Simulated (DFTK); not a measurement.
# RuN (Fm-3m) in DFTK: reference runs

Reference runs on RuN: the cell as given.

Everything below comes from runs of DFTK 0.8.2. Logs are shortened: lines on timing, memory, paths and dates and some standing lists are left out, and cuts for length are marked.

## (1) The structure

The structure is cubic, space group Fm-3m (No. 225). The conventional cell has a = 4.510 Å, b = 4.510 Å, c = 4.510 Å, α = 90.00°, β = 90.00°, γ = 90.00°. Ru (site symmetry m-3m) has 6 N at 2.25 Å as nearest neighbours. N (site symmetry m-3m) has 6 Ru at 2.25 Å as nearest neighbours.

The cell comes from a database or a generator and needn't be the stable form of this composition.

## (2) Single point, PBE

Contents of run.jl:

```julia
using DFTK
using PseudoPotentialData
using Unitful, UnitfulAtomic
using LinearAlgebra, Printf
include("save.jl")
disable_threading()

# lattice vectors are the columns
lattice = austrip(1u"Å") * [           0.0     2.25483487     2.25483487;
               2.25483487            0.0     2.25483487;
               2.25483487     2.25483487            0.0]
symbols   = [:Ru, :N]
positions = [[0.5, 0.5, 0.5],
             [0.0, 0.0, 0.0]]
pseudopotentials = PseudoFamily("dojo.nc.sr.pbe.v0_4_1.standard.upf")
elements = Dict(s => ElementPsp(s, pseudopotentials) for s in unique(symbols))
atoms    = [elements[s] for s in symbols]

build_model(lattice, positions; symmetries=true) =
    model_DFT(lattice, atoms, positions;
              functionals=PBE(),
              temperature=austrip(0.05u"eV"),
              smearing=Smearing.FermiDirac(),
              symmetries)
Ecut  = 42.0  # hartree
kgrid = [10, 10, 10]
tol   = 1e-6
to_GPa = ustrip(uconvert(u"GPa", 1u"hartree/bohr^3"))

model = build_model(lattice, positions)
basis = PlaneWaveBasis(model; Ecut, kgrid)
display(basis)
scfres = self_consistent_field(basis;
                               tol,
                               nbandsalg=AdaptiveBands(model; n_bands_converge=15))
display(scfres.energies)
@printf "Fermi level: %.6f eV\n" ustrip(auconvert(u"eV", something(scfres.εF, NaN)))
forces = compute_forces_cart(scfres)
println("Forces (eV/Å)")
for (s, f) in zip(symbols, forces)
    @printf "%-3s %12.6f %12.6f %12.6f\n" s ustrip.(auconvert.(u"eV/Å", f))...
end
stress = compute_stresses_cart(scfres)
println("Stress (GPa)")
display(round.(stress * to_GPa; digits=4))
println("Levels at the first k-point (eV): ", round.(ustrip.(auconvert.(u"eV", scfres.eigenvalues[1][1:scfres.n_bands_converge])); digits=4))
save_scf!(scfres; forces, stress)
```

Potentials or basis: dojo.nc.sr.pbe.v0_4_1.standard.upf (PBE).

Launch:

```
julia --threads=1 run.jl  # save.jl only writes the numbers to a file and isn't shown; printed stress counts tension as positive; times include loading and compiling
```

Output:

```text
PlaneWaveBasis discretization:

    Ecut                 : 42.0 Ha
    fft_size             : (40, 40, 40), 64000 total points
    kgrid                : MonkhorstPack([10, 10, 10])
    num.   red. kpoints  : 1000
    num. irred. kpoints  : 47

    Discretized Model(gga_x_pbe+gga_c_pbe, 3D):
        lattice (in Bohr)    : [0         , 4.26102   , 4.26102   ]
                               [4.26102   , 0         , 4.26102   ]
                               [4.26102   , 4.26102   , 0         ]
        unit cell volume     : 154.73 Bohr³

        atoms                : NRu
        pseudopot. family    : PseudoFamily("dojo.nc.sr.pbe.v0_4_1.standard.upf")

        num. electrons       : 21
        spin polarization    : none
        temperature          : 0.0018375 Ha
        smearing             : DFTK.Smearing.FermiDirac()

        terms                : Kinetic()
                               AtomicLocal()
                               AtomicNonlocal()
                               Ewald(nothing)
                               PspCorrection()
                               Hartree()
                               Xc(gga_x_pbe, gga_c_pbe)
                               Entropy()
n     Energy            log10(ΔE)   log10(Δρ)   Diag   Δtime
---   ---------------   ---------   ---------   ----   ------
  1   -111.0337463483                   -0.38    4.8    5.41s
  2   -111.3550440383       -0.49       -0.90    2.1    3.37s
  3   -111.3753995234       -1.69       -1.32    2.8    3.56s
  4   -111.3765085065       -2.96       -1.84    1.9    2.98s
  5   -111.3765711543       -4.20       -2.35    1.0    2.50s
  6   -111.3765815480       -4.98       -2.87    2.1    3.15s
  7   -111.3765819051       -6.45       -3.23    1.5    2.81s
  8   -111.3765819499       -7.35       -3.81    1.5    2.80s
  9   -111.3765819551       -8.28       -4.40    2.1    3.00s
 10   -111.3765819556       -9.27       -4.94    1.9    2.90s
 11   -111.3765819558       -9.93       -5.35    1.9    3.01s
 12   -111.3765819558      -10.77       -5.84    1.7    2.92s
 13   -111.3765819558      -11.67       -6.67    2.0    2.99s
Energy breakdown (in Ha):
    Kinetic             39.4095504
    AtomicLocal         -73.7722152
    AtomicNonlocal      6.8432389
    Ewald               -85.8188521
    PspCorrection       3.4377126
    Hartree             18.5041552
    Xc                  -19.9786654
    Entropy             -0.0015064

    total               -111.376581955782
Fermi level: 12.445202 eV
Forces (eV/Å)
Ru     -0.000000    -0.000000     0.000000
N       0.000000    -0.000000     0.000000
Stress (GPa)
3×3 StaticArraysCore.SMatrix{3, 3, Float64, 9} with indices SOneTo(3)×SOneTo(3):
 30.0034  -0.0      0.0
 -0.0     30.0034   0.0
  0.0      0.0     30.0034
Levels at the first k-point (eV): [-60.6534, -30.5549, -30.5549, -30.5549, -3.7758, 9.9878, 9.9878, 9.9878, 10.4512, 10.4512, 10.4512, 10.7894, 10.7894, 15.5453, 25.2028]
```

Wall time 81 s (1 thread of Intel Xeon 6975P-C (Granite Rapids), shared host); peak memory 1.7 GiB.

Results:

```
Free energy            : -3030.7112 eV
Pressure               : -30.0 GPa
Band gap on the k mesh : none (metal or under the smearing width)
```

Caveat: the pressure on the cell as given is tens of GPa.
